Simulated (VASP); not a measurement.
# Zn (an interface model) in VASP: notebook

Runs on Zn (an interface model). Level: PBE. Tasks: relaxation of cell and atoms, single point.

All numbers are computed with VASP 6.6.1; they aren't measurements. Logs are shortened: lines on timing, memory, paths and dates and some standing lists are left out, and cuts for length are marked.

## Step 1: The crystal as given

The cell holds a interface, 4 atoms: a = 2.686 Å, b = 2.686 Å, c = 9.842 Å, α = 90.00°, β = 90.00°, γ = 120.00°.

The cell was built by a generator and needn't be a form met in nature.

## Step 2: Relaxation of cell and atoms, PBE

Contents of INCAR:

```
SYSTEM = Zn
ALGO = Normal ; EDIFF = 1E-6
EDIFFG = -0.01 ; ENCUT = 520
GGA = PE ; IBRION = 2
ISIF = 3 ; ISMEAR = 1
KPAR = 2 ; LASPH = .TRUE.
LATTICE_CONSTRAINTS = .FALSE. .FALSE. .TRUE. ; LCHARG = .FALSE.
LREAL = .FALSE. ; LWAVE = .FALSE.
NELM = 120 ; NSW = 90
PREC = Accurate ; SIGMA = 0.1
```

Contents of KPOINTS:

```
k-points
0
G
  20 20 8
  0 0 0
```

Contents of POSCAR:

```
Zn
1.0
    2.6859310000      0.0000000000      0.0000000000
   -1.3429655000      2.3260845200      0.0000000000
    0.0000000000      0.0000000000      9.8415792400
Zn
4
Direct
    0.0000000000      0.0000000000      0.0000000000
    0.3333330000      0.6666670000      0.2500000000
    0.6666670000      0.3333330000      0.5000000000
    0.3333330000      0.6666670000      0.7500000000
```

Potentials or basis: VASP PAW PBE potentials, release 64 (Zn).

The run is started by

```console
cat potpaw_PBE.64/Zn/POTCAR > POTCAR
mpirun -np 2 vasp_std > vasp.out
```

OUTCAR:

```text
SYSTEM = Zn
   EDIFF = 1E-6
   EDIFFG = -0.01
   ENCUT = 520
   GGA = PE
   IBRION = 2
   ISIF = 3
   ISMEAR = 1
   LASPH = .TRUE.
   LREAL = .FALSE.
   NELM = 120
   NSW = 90
   PREC = Accurate

 ion  position               nearest neighbor table
   1  0.000  0.000  0.000-   2 2.91   4 2.91   2 2.91   4 2.91   2 2.91   4 2.91
   2  0.333  0.667  0.250-   1 2.91   3 2.91   3 2.91   1 2.91   1 2.91   3 2.91
   3  0.667  0.333  0.500-   2 2.91   4 2.91   2 2.91   4 2.91   2 2.91   4 2.91
   4  0.333  0.667  0.750-   1 2.91   3 2.91   3 2.91   1 2.91   1 2.91   3 2.91

  LATTYP: Found a hexagonal cell.
 ALAT       =     2.6859310000
 C/A-ratio  =     3.6641221387

  Lattice vectors:

 A1 = (   2.6859310000,   0.0000000000,   0.0000000000)
 A2 = (  -1.3429655000,   2.3260845200,   0.0000000000)
 A3 = (   0.0000000000,   0.0000000000,   9.8415792400)

Analysis of symmetry for initial positions (statically):
=====================================================================
 Subroutine PRICEL returns:
 Original cell was already a primitive cell.

 Routine SETGRP: Setting up the symmetry group for a
 hexagonal supercell.

 Subroutine GETGRP returns: Found 24 space group operations
 (whereof 12 operations were pure point group operations)
 out of a pool of 24 trial point group operations.

The static configuration has the point symmetry D_3h.
 The point group associated with its full space group is D_6h.

Analysis of symmetry for dynamics (positions and initial velocities):
=====================================================================
 Subroutine PRICEL returns:
 Original cell was already a primitive cell.

 Routine SETGRP: Setting up the symmetry group for a
 hexagonal supercell.

 Subroutine GETGRP returns: Found 24 space group operations
 (whereof 12 operations were pure point group operations)
 out of a pool of 24 trial point group operations.

The dynamic configuration has the point symmetry D_3h.
 The point group associated with its full space group is D_6h.

 Subroutine INISYM returns: Found 24 space group operations
 (whereof 12 operations are pure point group operations),
 and found     1 'primitive' translations

----------------------------------------------------------------------------------------

                                     Primitive cell

  volume of cell :      61.4873

  direct lattice vectors                    reciprocal lattice vectors
     2.685931000  0.000000000  0.000000000     0.372310383  0.214953496  0.000000000
    -1.342965500  2.326084520  0.000000000     0.000000000  0.429906992  0.000000000
     0.000000000  0.000000000  9.841579240     0.000000000  0.000000000  0.101609709

  length of vectors
     2.685931000  2.685931036  9.841579240     0.429906998  0.429906992  0.101609709

  position of ions in fractional coordinates (direct lattice)
     0.000000000  0.000000000  0.000000000
     0.333333000  0.666667000  0.250000000
     0.666667000  0.333333000  0.500000000
     0.333333000  0.666667000  0.750000000

  ion indices of the primitive-cell ions
   primitive index   ion index
                 1           1
                 2           2
                 3           3
                 4           4

----------------------------------------------------------------------------------------

 KPOINTS: k-points

Automatic generation of k-mesh.
 Grid dimensions read from file:
 generate k-points for:   20   20    8

 Generating k-lattice:

  Cartesian coordinates                     Fractional coordinates (reciprocal lattice)
     0.018615519  0.010747675  0.000000000     0.050000000  0.000000000  0.000000000
     0.000000000  0.021495350  0.000000000     0.000000000  0.050000000  0.000000000
     0.000000000  0.000000000  0.012701214     0.000000000  0.000000000  0.125000000

  Length of vectors
     0.021495350  0.021495350  0.012701214

  Shift w.r.t. Gamma in fractional coordinates (k-lattice)
     0.000000000  0.000000000  0.000000000

 Subroutine IBZKPT returns following result:
 ===========================================

 Found    220 irreducible k-points:

 Following reciprocal coordinates:
            Coordinates               Weight
  0.000000  0.000000  0.000000      1.000000
  0.050000  0.000000  0.000000      6.000000
  0.100000  0.000000  0.000000      6.000000
  0.150000  0.000000  0.000000      6.000000
  0.200000  0.000000  0.000000      6.000000
  0.250000 -0.000000  0.000000      6.000000
[... 16 lines left out ...]
  0.200000  0.100000  0.000000     12.000000
  0.250000  0.100000  0.000000     12.000000
 [... further k-points ...]
   k-points           NKPTS =    220   k-points in BZ     NKDIM =    220   number of bands    NBANDS=     28
   number of dos      NEDOS =    301   number of ions     NIONS =      4
   total plane-waves  NPLWV =  32000
   dimension x,y,z NGX =    20 NGY =   20 NGZ =   80
   dimension x,y,z NGXF=    40 NGYF=   40 NGZF=  160
   ions per type =               4
   NGX,Y,Z   is equivalent  to a cutoff of  12.38, 12.38, 13.51 a.u.
   NGXF,Y,Z  is equivalent  to a cutoff of  24.76, 24.76, 27.03 a.u.
 SYSTEM =  Zn
   PREC   = accura    normal or accurate (medium, high low for compatibility)
   ISTART =      0    job   : 0-new  1-cont  2-samecut
   ICHARG =      2    charge: 1-file 2-atom 10-const
   ISPIN  =      1    spin polarized calculation?
   LNONCOLLINEAR =      F non collinear calculations
   LSORBIT =      F    spin-orbit coupling
   LASPH  =      T    aspherical Exc in radial PAW
   ENCUT  =  520.0 eV  38.22 Ry    6.18 a.u.   4.99  4.99 18.30*2*pi/ulx,y,z
   NELM   =    120;   NELMIN=  2; NELMDL= -5     # of ELM steps
   EDIFF  = 0.1E-05   stopping-criterion for ELM
   LREAL  =      F    real-space projection
   EDIFFG = -.1E-01   stopping-criterion for IOM
   NSW    =     90    number of steps for IOM
   IBRION =      2    ionic relax: 0-MD 1-quasi-New 2-CG
   NFREE  =      1    steps in history (QN), initial steepest desc. (CG)
   ISIF   =      3    stress and relaxation
   ISYM   =      2    0-nonsym 1-usesym 2-fastsym
   POTIM  = 0.5000    time-step for ionic-motion
   TEBEG  =    0.0;   TEEND  =   0.0 temperature during run
   PSTRESS=    0.0 pullay stress
   NELECT =      48.0000    total number of electrons
   NUPDOWN=      -1.0000    fix difference up-down
   EMIN   =  10.00;   EMAX   =-10.00  energy-range for DOS
   EFERMI =   0.00;   METHOD = LEGACY
   ISMEAR =     1;   SIGMA  =   0.10  broadening in eV -4-tet -1-fermi 0-gaus
   EFERMI_NEDOS =   21; number of points for ismear=-14 and -15
   IALGO  =     38    algorithm
   IMIX   =      4    mixing-type and parameters
     AMIX     =   0.40;   BMIX     =  1.00
     AMIX_MAG =   1.60;   BMIX_MAG =  1.00
  volume/ion in A,a.u.               =      15.37       103.73
  Fermi-wavevector in a.u.,A,eV,Ry     =   1.507394  2.848562 30.915668  2.272238
  Thomas-Fermi vector in A             =   2.617986
   LORBIT       =      0    0 simple, 1 ext, 2 COOP (PROOUT), +10 PAW based schemes
   GGA     = PE    functional components
   LHFCALC =     F    Hartree Fock is set to
   AEXX    =    0.0000 exact exchange contribution
   IVDW    =     0    specifies the selected vdW correction
   LEPSILON=     F    determine dielectric tensor
   LRPA    =     F    only Hartree local field effects (RPA)
 conjugate gradient relaxation of ions
 non-spin polarized calculation
 Methfessel and Paxton  Order N= 1 SIGMA  =   0.10
  energy-cutoff  :      520.00
  volume of cell :       61.49
 maximum number of plane-waves:      1687
 NGX is ok and might be reduce to    20
   NGX =  9   NGY =  9   NGZ = 37

 number of electron      48.0000007 magnetization

 Free energy of the ion-electron system (eV)
  ---------------------------------------------------
  ext. energy  EPLUGINS =         0.00000000
  ---------------------------------------------------
  free energy    TOTEN  =        -4.38118423 eV

  energy without entropy =       -4.38071261  energy(sigma->0) =       -4.38102702

 E-fermi :   3.0427     XC(G=0): -11.4993

 val. band max:        3.0330856137   @ k =   0.2500   0.1000   0.0000
 cond. band min:       3.0428232526   @ k =   0.3500   0.2000   0.3750
 fundamental gap:      0.0097376389
 Fermi energy:         3.0427241191

 k-point     1 :       0.0000    0.0000    0.0000
  band No.  band energies     occupation
      1      -7.2759      2.00000
      2      -5.9867      2.00000
      3      -5.9856      2.00000
      4      -5.4910      2.00000
      5      -4.8169      2.00000
      6      -4.6180      2.00000
[... 20 lines left out ...]
     27       7.8438      0.00000
     28      17.0025      0.00000

 k-point     2 :       0.0500    0.0000    0.0000
  band No.  band energies     occupation
      1      -7.2029      2.00000
      2      -5.9255      2.00000
      3      -5.9244      2.00000
      4      -5.4600      2.00000
      5      -4.8083      2.00000
      6      -4.6278      2.00000
[... 20 lines left out ...]
     27       7.9119      0.00000
     28      17.0786      0.00000

 k-point     3 :       0.1000    0.0000    0.0000
  band No.  band energies     occupation
      1      -6.9861      2.00000
      2      -5.7501      2.00000
      3      -5.7489      2.00000
      4      -5.3736      2.00000
      5      -4.7854      2.00000
      6      -4.6774      2.00000
[... 20 lines left out ...]
     27       8.1152      0.00000
     28      16.3373      0.00000

 k-point     4 :       0.1500    0.0000    0.0000
  band No.  band energies     occupation
      1      -6.6338      2.00000
      2      -5.4944      2.00000
      3      -5.4935      2.00000
      4      -5.2532      2.00000
      5      -4.7642      2.00000
      6      -4.7506      2.00000
[... 578 lines left out ...]
     27       9.1101      0.00000
     28      11.9349      0.00000

 k-point    23 :       0.2000    0.1000    0.0000
  band No.  band energies     occupation
      1      -5.4960      2.00000
      2      -5.0691      2.00000
      3      -5.0403      2.00000
      4      -4.9836      2.00000
      5      -4.8781      2.00000
      6      -4.8569      2.00000
[... 20 lines left out ...]
     27       9.6697      0.00000
     28       9.9774      0.00000

 k-point    24 :       0.2500    0.1000    0.0000
  band No.  band energies     occupation
      1      -5.2153      2.00000
      2      -5.1010      2.00000
      3      -5.0829      2.00000
      4      -4.9999      2.00000
      5      -4.9144      2.00000
      6      -4.8875      2.00000
[... 20 lines left out ...]
     27       9.2935      0.00000
     28       9.3157      0.00000

 [... further k-points ...]

------------------------ aborting loop because EDIFF is reached ----------------------------------------

  FORCE on cell =-STRESS in cart. coord.  units (eV):
  Direction    XX          YY          ZZ          XY          YZ          ZX
  --------------------------------------------------------------------------------------
  -------------------------------------------------------------------------------------
  Total       -0.4494378     -0.4494378     -0.0079567      0.0000000      0.0000000      0.0000000
  in kB      -11.7110278    -11.7110282     -0.2073291      0.0000000      0.0000000      0.0000000
  external PRESSURE =      -7.8764617 kB  Pullay stress =       0.0000000 kB

 VOLUME and BASIS-vectors are now :
 -----------------------------------------------------------------------------
  energy-cutoff  :      520.00
  volume of cell :       61.49
      direct lattice vectors                 reciprocal lattice vectors
     2.685931000  0.000000000  0.000000000     0.372310383  0.214953496  0.000000000
    -1.342965500  2.326084520  0.000000000     0.000000000  0.429906992  0.000000000
     0.000000000  0.000000000  9.841579240     0.000000000  0.000000000  0.101609709

 POSITION                                       TOTAL-FORCE (eV/Angst)
 -----------------------------------------------------------------------------------
      0.00000      0.00000      0.00000        -0.000000      0.000000     -0.000000
     -0.00000      1.55072      2.46039         0.000000     -0.000000      0.000000
      1.34297      0.77536      4.92079         0.000000     -0.000000     -0.000000
     -0.00000      1.55072      7.38118         0.000000      0.000000      0.000000
 -----------------------------------------------------------------------------------
    total drift:                                0.000146     -0.000084      0.000000

  FREE ENERGIE OF THE ION-ELECTRON SYSTEM (eV)
  ---------------------------------------------------
  free  energy   TOTEN  =        -4.3811842272 eV

  energy  without entropy=       -4.3807126059  energy(sigma->0) =       -4.38102702

 reached required accuracy - stopping structural energy minimisation
```

It took 87 s on 2 MPI ranks of AMD EPYC 9R14 (Zen 4), shared host; peak memory 0.36 GiB.

Results:

| Quantity | Value |
| --- | --- |
| Free energy | -4.3812 eV |
| Pressure after relaxing | -0.8 GPa |
| Band gap on the k mesh | none (metal or under the smearing width) |

Final structure:
```yaml
crystal:
  lattice:
    - [2.68593, 0.00000, 0.00000]
    - [-1.34297, 2.32608, 0.00000]
    - [0.00000, 0.00000, 9.84158]
  atoms:
    - { symbol: Zn, position: [0.00000, 0.00000, 0.00000] }
    - { symbol: Zn, position: [0.33333, 0.66667, 0.25000] }
    - { symbol: Zn, position: [0.66667, 0.33333, 0.50000] }
    - { symbol: Zn, position: [0.33333, 0.66667, 0.75000] }
```

Levels at points of the mesh, in eV from the Fermi level:
```csv
k point,band 22,band 23,band 24,band 25,band 26,band 27
"(0.00, 0.00, 0.00)",-7.07,-7.07,-3.53,-2.90,4.80,4.80
"(0.50, 0.00, 0.00)",-2.45,-1.82,-1.63,-0.12,-0.08,3.03
"(0.00, 0.00, 0.50)",-7.10,-6.03,-6.03,0.44,0.44,9.77
"(0.50, 0.00, 0.50)",-2.57,-1.96,-1.96,0.68,0.68,1.80
```

Caveat: the relaxation stopped at its first step, so nothing moved.

## Step 3: Single point, PBE

Contents of INCAR:

```
SYSTEM = Zn
ALGO = Normal ; EDIFF = 1E-6
ENCUT = 520 ; GGA = PE
ISIF = 2 ; ISMEAR = 1
KPAR = 2 ; LASPH = .TRUE.
LCHARG = .FALSE. ; LREAL = .FALSE.
LWAVE = .FALSE. ; NBANDS = 32
NELM = 100 ; PREC = Accurate
SIGMA = 0.1
```

KPOINTS is that of step 2.

Contents of POSCAR:

```
Zn                                      
1.0
    2.6859310000      0.0000000000      0.0000000000
   -1.3429655000      2.3260845200      0.0000000000
    0.0000000000      0.0000000000      9.8415792400
  Zn            
     4
Direct
     0.0000000000000000    0.0000000000000000    0.0000000000000000
     0.3333330000000032    0.6666669999999968    0.2500000000000000
     0.6666669999999968    0.3333330000000032    0.5000000000000000
     0.3333330000000032    0.6666669999999968    0.7500000000000000
```

Potentials or basis: VASP PAW PBE potentials, release 64 (Zn).

The run is started by

```console
cat potpaw_PBE.64/Zn/POTCAR > POTCAR
mpirun -np 2 vasp_std > vasp.out
```

OUTCAR:

```text
SYSTEM = Zn
   EDIFF = 1E-6
   ENCUT = 520
   GGA = PE
   ISIF = 2
   ISMEAR = 1
   LASPH = .TRUE.
   LREAL = .FALSE.
   NELM = 100
   PREC = Accurate

 ion  position               nearest neighbor table
   1  0.000  0.000  0.000-   2 2.91   4 2.91   2 2.91   4 2.91   2 2.91   4 2.91
   2  0.333  0.667  0.250-   1 2.91   3 2.91   3 2.91   1 2.91   1 2.91   3 2.91
   3  0.667  0.333  0.500-   2 2.91   4 2.91   2 2.91   4 2.91   2 2.91   4 2.91
   4  0.333  0.667  0.750-   1 2.91   3 2.91   3 2.91   1 2.91   1 2.91   3 2.91

  LATTYP: Found a hexagonal cell.
 ALAT       =     2.6859310000
 C/A-ratio  =     3.6641221387

  Lattice vectors:

 A1 = (   2.6859310000,   0.0000000000,   0.0000000000)
 A2 = (  -1.3429655000,   2.3260845200,   0.0000000000)
 A3 = (   0.0000000000,   0.0000000000,   9.8415792400)

Analysis of symmetry for initial positions (statically):
=====================================================================
 Subroutine PRICEL returns:
 Original cell was already a primitive cell.

 Routine SETGRP: Setting up the symmetry group for a
[... 174 lines left out ...]
  energy without entropy =       -4.38071243  energy(sigma->0) =       -4.38102695

 E-fermi :   3.0427     XC(G=0): -11.4993

 val. band max:        3.0330523994   @ k =   0.2500   0.1000   0.0000
 cond. band min:       3.0427868222   @ k =   0.3500   0.2000   0.3750
 fundamental gap:      0.0097344228
 Fermi energy:         3.0426817251

 k-point     1 :       0.0000    0.0000    0.0000
  band No.  band energies     occupation
      1      -7.2759      2.00000
      2      -5.9868      2.00000
      3      -5.9857      2.00000
      4      -5.4912      2.00000
      5      -4.8171      2.00000
      6      -4.6183      2.00000
[... 829 lines left out ...]
     31      11.7989      0.00000
     32      13.3468      0.00000

 [... further k-points ...]

------------------------ aborting loop because EDIFF is reached ----------------------------------------

  FORCE on cell =-STRESS in cart. coord.  units (eV):
  Direction    XX          YY          ZZ          XY          YZ          ZX
  --------------------------------------------------------------------------------------
  -------------------------------------------------------------------------------------
  Total       -0.4306474     -0.4306474      0.0108244     -0.0000000      0.0000000      0.0000000
  in kB      -11.2214064    -11.2214068      0.2820530     -0.0000000      0.0000000      0.0000000
  external PRESSURE =      -7.3869201 kB  Pullay stress =       0.0000000 kB

 VOLUME and BASIS-vectors are now :
 -----------------------------------------------------------------------------
  energy-cutoff  :      520.00
  volume of cell :       61.49
      direct lattice vectors                 reciprocal lattice vectors
     2.685931000  0.000000000  0.000000000     0.372310383  0.214953496  0.000000000
    -1.342965500  2.326084520  0.000000000     0.000000000  0.429906992  0.000000000
     0.000000000  0.000000000  9.841579240     0.000000000  0.000000000  0.101609709

 POSITION                                       TOTAL-FORCE (eV/Angst)
 -----------------------------------------------------------------------------------
      0.00000      0.00000      0.00000         0.000000      0.000000     -0.000000
     -0.00000      1.55072      2.46039         0.000000      0.000000      0.000000
      1.34297      0.77536      4.92079        -0.000000      0.000000     -0.000000
     -0.00000      1.55072      7.38118        -0.000000      0.000000      0.000000
 -----------------------------------------------------------------------------------
    total drift:                                0.000146     -0.000084      0.000000

  FREE ENERGIE OF THE ION-ELECTRON SYSTEM (eV)
  ---------------------------------------------------
  free  energy   TOTEN  =        -4.3811842104 eV

  energy  without entropy=       -4.3807124294  energy(sigma->0) =       -4.38102695
```

Wall time 1.7 min (2 MPI ranks of AMD EPYC 9R14 (Zen 4), shared host); peak memory 0.37 GiB.

What came out:

```yaml
Free_energy: -4.3812 eV
Pressure: -0.7 GPa
Band_gap_on_the_k_mesh: none (metal or under the smearing width)
```

Levels at points of the mesh, in eV from the Fermi level:
```tsv
k point	band 21	band 22	band 23	band 24	band 25	band 26	band 27	band 28
(0.00, 0.00, 0.00)	-7.18	-7.07	-7.07	-3.53	-2.90	4.80	4.80	13.96
(0.50, 0.00, 0.00)	-2.79	-2.45	-1.82	-1.63	-0.12	-0.08	3.03	3.77
(0.00, 0.00, 0.50)	-7.10	-7.10	-6.03	-6.03	0.44	0.44	9.77	9.77
(0.50, 0.00, 0.50)	-2.57	-2.57	-1.96	-1.96	0.68	0.68	1.80	1.80
```
